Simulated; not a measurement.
Computed with DFT PBE, scalar-relativistic, plane waves, PAW. Settings: cutoff 420 eV, Γ-centred meshes spaced at most about 0.3 Å⁻¹, and about 0.25 Å⁻¹ or finer for metals (2π included), Gaussian smearing. No spin polarisation.

All energies are static (0 K, no zero-point motion).

**Question.** Which of these relaxed structures of HgPtSeF3 is the lowest in energy?
1.

```cif
data_structure
_symmetry_space_group_name_H-M 'Immm'
_symmetry_Int_Tables_number 71
_cell_length_a 4.9639
_cell_length_b 5.1646
_cell_length_c 8.9521
_cell_angle_alpha 90.000
_cell_angle_beta 90.000
_cell_angle_gamma 90.000
_cell_volume 229.50
loop_
_atom_site_label
_atom_site_type_symbol
_atom_site_symmetry_multiplicity
_atom_site_Wyckoff_symbol
_atom_site_fract_x
_atom_site_fract_y
_atom_site_fract_z
_atom_site_occupancy
Hg1 Hg 2 a 0.00000 0.00000 0.00000 1
Pt1 Pt 2 c 0.50000 0.50000 0.00000 1
Se1 Se 2 d 0.00000 0.50000 0.00000 1
F1 F 4 i 0.00000 0.00000 0.72077 1
F2 F 2 b 0.50000 0.00000 0.00000 1
```

2.

```cif
data_structure
_symmetry_space_group_name_H-M 'P1'
_symmetry_Int_Tables_number 1
_cell_length_a 4.1466
_cell_length_b 4.1468
_cell_length_c 7.2520
_cell_angle_alpha 91.158
_cell_angle_beta 90.618
_cell_angle_gamma 92.138
_cell_volume 124.58
loop_
_atom_site_label
_atom_site_type_symbol
_atom_site_symmetry_multiplicity
_atom_site_Wyckoff_symbol
_atom_site_fract_x
_atom_site_fract_y
_atom_site_fract_z
_atom_site_occupancy
Hg1 Hg 1 a 0.48474 0.48693 0.30796 1
Pt1 Pt 1 a 0.98333 0.98517 0.29111 1
Se1 Se 1 a 0.98518 0.98297 0.97945 1
F1 F 1 a 0.55904 0.98558 0.91503 1
F2 F 1 a 0.98936 0.55614 0.91458 1
F3 F 1 a 0.99835 0.00321 0.56368 1
```

3.

```cif
data_structure
_symmetry_space_group_name_H-M 'P4mm'
_symmetry_Int_Tables_number 99
_cell_length_a 4.0612
_cell_length_b 4.0612
_cell_length_c 7.3108
_cell_angle_alpha 90.000
_cell_angle_beta 90.000
_cell_angle_gamma 90.000
_cell_volume 120.58
loop_
_atom_site_label
_atom_site_type_symbol
_atom_site_symmetry_multiplicity
_atom_site_Wyckoff_symbol
_atom_site_fract_x
_atom_site_fract_y
_atom_site_fract_z
_atom_site_occupancy
Hg1 Hg 1 b 0.50000 0.50000 0.69422 1
Pt1 Pt 1 a 0.00000 0.00000 0.71570 1
Se1 Se 1 a 0.00000 0.00000 0.02574 1
F1 F 2 c 0.00000 0.50000 0.07370 1
F2 F 1 a 0.00000 0.00000 0.44514 1
```

**Answer.** 2. The next of these, cell 3, lies 28 meV/atom higher. Forms: cell 2 P1; cell 3 P4mm; cell 1 Immm. Origin: cell 1 and cell 3, invented; cell 2, invented, then shaken at random and relaxed again.

For metals, differences of a few meV/atom aren't resolved. No dispersion correction is applied, so the spacing and binding between layers, chains or molecules are poorly described (P1, P4mm), and this can change margins and order among such cells. These runs have no spin–orbit coupling, which can matter for Hg and Pt. In P1, P4mm, Immm an odd number of electrons in the primitive cell allows no gap without spin; a larger cell or a magnetic state could open one. A magnetic state wasn't ruled out in cells without spin, among them P1, P4mm, Immm. Cells relaxed within their symmetry can be saddle points. Some candidate types were left out of the draw beforehand, so a known form may be missing.
